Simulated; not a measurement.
Method: DFT PBE, scalar-relativistic, plane waves, PAW. All cells share a 420 eV cutoff and Γ-centred k meshes spaced at most about 0.3 Å⁻¹ (about 0.25 or finer for metals, 2π included). No spin polarisation.

Temperature and zero-point effects are left out.

Compare these two cells of LaF5, each relaxed at this level.

1.

```xyz
6
Lattice="4.2497 0.0000 0.0000 -2.1248 3.6803 0.0000 0.0000 0.0000 5.0853" Properties=species:S:1:pos:R:3 pbc="T T T"
La    0.0000    0.0000    0.0000
F     0.0000    2.4535    0.0000
F     2.1248    1.2268    0.0000
F     2.1248    0.0000    2.5426
F     1.0624    1.8402    2.5426
F    -1.0624    1.8402    2.5426
```

2.

```xyz
6
Lattice="0.0000 3.2604 3.2604 3.2604 0.0000 3.2604 3.2604 3.2604 0.0000" Properties=species:S:1:pos:R:3 pbc="T T T"
La    0.0000    0.0000    0.0000
F     4.0802    4.0802    4.0802
F     4.0802    2.4406    2.4406
F     2.4406    2.4406    4.0802
F     2.4406    4.0802    2.4406
F     1.6302    1.6302    1.6302
```

Task: Which is lower in energy, and by how much?

Result: Cell 1 is lower, by 24 meV/atom. Cell 1 has space group P6/mmm (No. 191), 13.3 Å³/atom and no gap on its mesh; cell 2 has space group F-43m (No. 216), 11.6 Å³/atom and no gap. Counting F atoms around La (those within 1.25 times the shortest such distance or 1.15 times the sum of covalent radii, 1.27 where that leaves under three), cell 1 has La 6 and cell 2 has La 16. The lower one is the more open, so pressure narrows the difference. Both come from invented guesses. The lowest form computed isn't among them: it has space group P-6m2 (No. 187), 16.5 Å³/atom and lies 51 meV/atom below the best shown.

The k mesh leaves some 4 meV/atom of noise in the energy of each metallic cell. Cells relaxed within their symmetry can be saddle points. Some candidate types were left out of the draw beforehand, so a known form may be missing.
